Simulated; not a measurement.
## La, bcc: geometry optimisation

Theory: DFT, PBE, plane waves (420 eV) with PAW, scalar-relativistic.

k-point mesh 11×11×11, Fermi-Dirac smearing 0.05 eV, starting moments 1.00 μB. Cell and atoms relax.

Starting structure:

```
La
1.0
    -2.10700    2.10700    2.10700
     2.10700   -2.10700    2.10700
     2.10700    2.10700   -2.10700
La
1
Cartesian
  0.0000 0.0000 0.0000
```

Q: The pressure at the start is 0.4 GPa. By how much does the volume change?

A: From 37.42 to 37.91 Å³ per atom, 1.3 %. The final cell has a = 4.233 Å.

Q: How much energy does the relaxation gain?

A: 0.5 meV per atom.

Q: Which magnetic state does it end in?

A: ferromagnetic, net 0.57 μB per atom; moments 0.34 μB.

Cost: a run of the PBE relaxation behind this needed 5.3 s (wall time) on 2 threads of Arm Neoverse V2, with a peak memory of 0.31 GiB. The host was shared with other jobs. The program was a development build.
